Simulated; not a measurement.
**Is this HfS₂ structure stable?**

It was reached by relaxing an invented guess, and it needn't be the stable form of this composition.

Theory: DFT PBE, scalar-relativistic, plane waves, PAW. Plane waves to 420 eV, a 12×12×1 mesh through Γ for the 3-atom cell and 0.02 eV Gaussian smearing; no spin polarisation.

The sheet is periodic along a and b; c holds vacuum.

```xyz
3
Lattice="3.6518 0.0000 0.0000 -1.8259 3.1625 0.0000 0.0000 0.0000 29.8738" Properties=species:S:1:pos:R:3 pbc="T T F"
Hf    0.0000    0.0000    9.0000
S     1.8259    1.0542    7.5534
S     0.0000    2.1083   10.4466
```

The zero of energy is the elements' standard structures at the same level; no fitted shifts are applied.

Q: These tests were run: energy against the elements; phonons on a 3×3×1 q mesh. What do they show?

A:

| test | result |
| --- | --- |
| energy against the elements | −1.575 eV/atom |
| phonons on a 3×3×1 q mesh | no imaginary mode on the mesh |

It fails none of these tests. Whether a mixture of other phases lies lower isn't tested here.

Spin–orbit coupling, which can matter for Hf, is left out. The reference form of S is held partly by dispersion forces, which this level lacks. The run for the phonons used a 12×12×1 k mesh.

Wall-clock times, where recorded: PBE single point (3 atoms), 3.7 s; PBE cell relaxation (3 atoms), 23 s; PBE phonon run, 20 min. They ran on one thread of Arm Neoverse V2. This isn't a like-for-like benchmark. The hosts were shared with other jobs. The program was a development build.
